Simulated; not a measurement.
input.yaml

```yaml
crystal:
  lattice:
    - [3.1606304045, 0.0, 0.0]
    - [0.0, 3.1606304045, 0.0]
    - [0.0, 0.0, 3.1606304045]
  atoms:
    - { symbol: Yb, position: [0.0, 0.0, 0.0] }
hamiltonian:
  xc: pbesol
  pseudopotentials:
    kind: paw
    paw:
      Yb: "pseudopotentials/Yb.paw"
basis:
  ecutwfc: 420
  fft_grid_basis: typed
kpoints:
  mp_grid: { grid: [11, 11, 11], shift: [0, 0, 0] }
magnetization:
  spin_polarized: false
scf:
  occupations: { method: fermi_dirac, width: 0.1 }
  lower_state_search: "off"
output:
  stress: true
  write_density: true
  write_potential: true
  elf: true
  volumetric_format: npy
```

and its output:

```
Warning: the record states the generating functional pbe (its physics header spells it `PBE`), which answers neither for hamiltonian.xc's functional nor for the pbesol family's — results may be inconsistent (PPs are generated against a specific XC)
Engine: dft, x86_64-unknown-linux-gnu
Pseudopotentials: kind: paw
Pseudopotential: Yb, paw, valence charge 24, recommended cutoff 420 eV (normal) 
Functional definition: PBEsol
  exchange = pbesol_x
  correlation = pbesol_c
Crystal: 1 atoms, lattice volume = 31.573 Å³
Basis set: ecut = 420 eV, 619 PW (Γ)
Bands: 16, of which v1, the nominal top of the filled ones, is band 12 counted from 1 (11 counted from 0)
Symmetry: 48 space group operations
Space group: Pm-3m (ITA 221), of the structure as read, at distance tolerance 3.2e-5 Å
k-points: 56 of 1331
Non-local potential: Yb, projectors of the file, l = 0: 3, l = 1: 2, l = 2: 2, l = 3: 3
PAW form: soft (Blöchl's): semilocal exchange-correlation on the pseudo side does not see the compensation charge
PAW frozen core: Yb, regenerated for the run's functional, and the local potential with it (the file was generated under x = pbe(κ = 0.804, μ = 0.2195149727645171), c = pbe(β = 0.06672455060314922))
PAW one-centre angular grid: Yb, 590 points (default); XC on 64 Gauss nodes
Initial density: superposition of atomic densities (neutral atoms: chi_scale 0, normalization atom), corrected by the library's trained network
Initial wavefunctions: pseudopotential atomic-orbital guess
Functional: x = pbesol(κ = 0.804, μ = 0.12345679012345678), c = pbesol(β = 0.046)
SCF iter   1: F=—  HF=-13676.007583 eV  |F-HF|=—  |Δ(HF+E_count)|=         —  Δρ=5.61e-3  dr2=1.12e-2  ethr=1.77e-3  ⟨swp⟩=5.5  Hψ=4547  notcnv=0
SCF iter   2: F=—  HF=-13676.003088 eV  |F-HF|=—  |Δ(HF+E_count)|=   4.50e-3  Δρ=3.69e-3  dr2=5.39e-3  ethr=4.65e-5  ⟨swp⟩=2.0  Hψ=1937  notcnv=0
SCF iter   3: F=—  HF=-13676.002213 eV  |F-HF|=—  |Δ(HF+E_count)|=   8.75e-4  Δρ=2.09e-3  dr2=1.46e-3  ethr=2.25e-5  ⟨swp⟩=1.2  Hψ=954  notcnv=0
SCF iter   4: F=—  HF=-13676.002084 eV  |F-HF|=—  |Δ(HF+E_count)|=   1.28e-4  Δρ=1.01e-4  dr2=3.42e-6  ethr=6.07e-6  ⟨swp⟩=1.9  Hψ=1020  notcnv=0
SCF iter   5: F=—  HF=-13676.002042 eV  |F-HF|=—  |Δ(HF+E_count)|=   4.19e-5  Δρ=4.66e-5  dr2=6.24e-7  ethr=1.43e-8  ⟨swp⟩=3.0  Hψ=2041  notcnv=0
SCF iter   6: F=-13676.002042 eV  HF=-13676.002042 eV  |F-HF|=7.70e-8  |Δ(HF+E_count)|=   1.78e-7  Δρ=1.63e-5  dr2=5.72e-8  ethr=4.17e-10  ⟨swp⟩=9.7  Hψ=8151  notcnv=0
SCF 1 converged in 6 iterations: F = -13676.002042 eV  dr2 = 5.72e-8
SCF converged after 6 iterations
Free energy (F): -13676.002042 eV
Harris-Foulkes:  -13676.002042 eV  (|F-HF|=7.70e-8)
Internal energy: -13675.938193 eV  (E = F + TS)
E sigma→0 (E₀):  -13675.970118 eV
Entropy (-TS):   -0.063849 eV (-63.849 meV/atom)
Fermi energy:    12.050117 eV
--- Per-component energies (eV) ---
  E_band       = 29.806532
  E_kinetic    = 357.600099
  E_local      = -6139.446172  (includes V_loc(G=0)·N_el)
  E_nonlocal   = 552.878669
  E_hartree    = 2673.352447
  E_xc         = -162.711935
  E_vxc        = -203.634645  (∫ρ·V_xc dr)
  E_paw        = -7235.891286  (= ΣΔE_a)
  E_vpaw       = 115.715585  (= ΣTr[D̂ρ^β])
  E_aug_tail   = 0.000002  (compensation charges beyond the density's cutoff)
  E_ewald      = -3722.849213
  E_core_change = 1.129194  (= ΣΔE_core)
  E_smearing   = -0.063849  (= −TS)
  E_closure    = 0.000000  (closes the sum)
  Σ components = -13676.002042   (vs F -13676.002042, Δ=0.00e0)
--- Stress (GPa, compression-positive) ---
        1.471571      -0.000000      -0.000000
       -0.000000       1.471571       0.000000
        0.000000       0.000000       1.471571
  P = ⅓ Tr σ = 1.4716 GPa (14.716 kbar)
--- Band table (eV; the first three rows and the last of 56) ---
  k-point 0: bands = ["-39.7060", "-11.7206", "-11.7206", "-11.7206", "6.8411", "11.4613", "11.4613", "11.4613", "11.4984", "11.4984", "11.4984", "11.5906", "12.4184", "12.4184", "19.7124", "19.7124"]
  k-point 1: bands = ["-39.7024", "-11.7881", "-11.7149", "-11.7149", "7.0258", "11.4490", "11.4653", "11.4653", "11.4725", "11.5030", "11.5030", "11.5883", "12.4868", "12.5716", "19.2296", "19.2296"]
  k-point 2: bands = ["-39.6929", "-11.9652", "-11.6997", "-11.6997", "7.5422", "11.4219", "11.4270", "11.4733", "11.4733", "11.5194", "11.5194", "11.5822", "12.6708", "12.9111", "18.2937", "18.2937"]
  k-point 55: bands = ["-39.5763", "-12.2917", "-12.2892", "-12.2892", "11.3697", "11.4424", "11.4452", "11.4452", "11.5501", "11.5501", "11.5755", "12.1283", "12.2962", "12.2962", "18.6273", "20.1623"]
```

Launched by

```sh
dft run input.yaml --threads 2 --pin off --max-ram 5120MiB --backend cpu --events-out ev --progress --plain --runs-dir out
```

On 2 threads of Intel(R) Xeon(R) Platinum 8488C (Sapphire Rapids) (shared host) this took about 1.8 s of wall time and 2.8 s of CPU time.
